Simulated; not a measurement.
Geometry optimisation: input, command and trajectory.

```yaml
crystal:
  lattice:
    - [0.0, 3.4857123548, 3.4857123548]
    - [3.4857123548, 0.0, 3.4857123548]
    - [3.4857123548, 3.4857123548, 0.0]
  atoms:
    - { symbol: In, position: [0.0, 0.0, 0.0] }
    - { symbol: P, position: [0.5, 0.5, 0.5] }
    - { symbol: P, position: [0.25, 0.25, 0.25] }
    - { symbol: P, position: [0.75, 0.75, 0.75] }
basis:
  ecutwfc: 420
kpoints:
  mp_grid: { grid: [4, 4, 4] }
hamiltonian:
  xc: pbe
scf:
  occupations: { method: gaussian, width: 0.1 }
  lower_state_search: "off"
output:
  forces: true
  stress: true
  eigenvalues: true
relax:
  adjacent_minimum: "off"
  f_tol: 0.04
  max_steps: 70
  cell: { stress_tol: 0.4 }
```

```bash
dft run input.yaml --threads 1 --pin off --max-ram 2560MiB --backend cpu --events-out ev --progress --plain --runs-dir out
```

Method: DFT PBE, scalar-relativistic, plane waves, PAW.

Of 5 frames 5 are shown, positions in Å and forces in eV/Å; the SCF threshold varies from step to step. Steps run on the plane waves of an earlier cell, with a Pulay correction in the pressure. The basis is chosen afresh for the last frame, the zero of the energies, and at times for earlier ones too; energy and pressure step there, also at an unchanged geometry.

```xyz
4
Lattice="0.0000 3.4857 3.4857 3.4857 0.0000 3.4857 3.4857 3.4857 0.0000" Properties=species:S:1:pos:R:3:forces:R:3 pbc="T T T" step=1 free_energy_over_end_meV_per_atom=168.50 pressure_GPa=-10.79
In    0.0000    0.0000    0.0000    0.0000    0.0000    0.0000
P     3.4857    3.4857    3.4857    0.0000    0.0000    0.0000
P     1.7429    1.7429    1.7429    0.0000    0.0000    0.0000
P     5.2286    5.2286    5.2286    0.0000    0.0000    0.0000
4
Lattice="0.0000 3.3158 3.3158 3.3158 0.0000 3.3158 3.3158 3.3158 0.0000" Properties=species:S:1:pos:R:3:forces:R:3 pbc="T T T" step=2 free_energy_over_end_meV_per_atom=17.75 pressure_GPa=-4.49
In    0.0000    0.0000    0.0000    0.0000    0.0000    0.0000
P     3.3158    3.3158    3.3158    0.0000    0.0000    0.0000
P     1.6579    1.6579    1.6579    0.0000    0.0000    0.0000
P     4.9737    4.9737    4.9737    0.0000    0.0000    0.0000
4
Lattice="0.0000 3.2130 3.2130 3.2130 0.0000 3.2130 3.2130 3.2130 0.0000" Properties=species:S:1:pos:R:3:forces:R:3 pbc="T T T" step=3 free_energy_over_end_meV_per_atom=1.47 pressure_GPa=1.86
In    0.0000    0.0000    0.0000    0.0000    0.0000    0.0000
P     3.2130    3.2130    3.2130    0.0000    0.0000    0.0000
P     1.6065    1.6065    1.6065    0.0000    0.0000    0.0000
P     4.8195    4.8195    4.8195    0.0000    0.0000    0.0000
4
Lattice="0.0000 3.2418 3.2418 3.2418 0.0000 3.2418 3.2418 3.2418 0.0000" Properties=species:S:1:pos:R:3:forces:R:3 pbc="T T T" step=4 free_energy_over_end_meV_per_atom=-0.53 pressure_GPa=-0.31
In    0.0000    0.0000    0.0000    0.0000    0.0000    0.0000
P     3.2418    3.2418    3.2418    0.0000    0.0000    0.0000
P     1.6209    1.6209    1.6209    0.0000    0.0000    0.0000
P     4.8627    4.8627    4.8627    0.0000    0.0000    0.0000
4
Lattice="0.0000 3.2418 3.2418 3.2418 0.0000 3.2418 3.2418 3.2418 0.0000" Properties=species:S:1:pos:R:3:forces:R:3 pbc="T T T" step=5 free_energy_over_end_meV_per_atom=0.00 pressure_GPa=-0.33
In    0.0000    0.0000    0.0000    0.0000    0.0000    0.0000
P     3.2418    3.2418    3.2418    0.0000    0.0000    0.0000
P     1.6209    1.6209    1.6209    0.0000    0.0000    0.0000
P     4.8627    4.8627    4.8627    0.0000    0.0000    0.0000
```

The start puts this composition into another compound's structure type, which needn't suit it. At the end the space group is Fm-3m (tolerance 0.05 Å).

The run took 3.2 s on 1 thread of Intel(R) Xeon(R) 6975P-C (Granite Rapids) (shared host), peak memory 0.36 GiB.

The k mesh is coarse.